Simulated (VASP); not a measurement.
TiSe:

```
Ti Se
1.0
     3.40340    0.00000    0.00000
     0.00000    3.40340    0.00000
     0.00000    0.00000    3.40340
Ti Se
1 1
Cartesian
  0.0000 0.0000 0.0000
  1.7017 1.7017 1.7017
```

The cell comes from a database or a generator and needn't be the stable form of this composition.

Base run:

* Program: VASP 6.6.1
* Functional: PBE
* Potentials or basis: VASP PAW PBE potentials, release 64 (Ti_sv, Se)
* Cutoff: 520 eV
* k mesh: 6 × 6 × 6
* Occupations: gaussian, width 0.05 eV
* Spin: collinear spin, random start
* Starting moments: [0.13, 0.0] μB
* Hubbard terms: Ti d U = 3 eV

Its results: band gap on the k mesh none (metal or under the smearing width); pressure -11.3 GPa; net moment 0.11 μB per cell.

**Question.** The run is repeated on the same cell with these changes: hubbard terms from Ti d U = 3 eV to none; moments at the start from [0.13, 0.0] to [-0.75, 0.0]. What comes out?

**Answer.** Band gap on the k mesh none (metal or under the smearing width); pressure -14.0 GPa; net moment 0.00 μB per cell.

Not every run made on this cell is shown here.

Wall time of the runs with 2 atoms in the input: PBE single point, 68 s; PBE+U single point, 72 s. They ran on one MPI rank of AMD EPYC 9R45 (Zen 5). Launch command: `mpirun -np 1 vasp_std > vasp.out`. Each time covers all that its run computed. The hosts were shared with other jobs, which can slow a run.
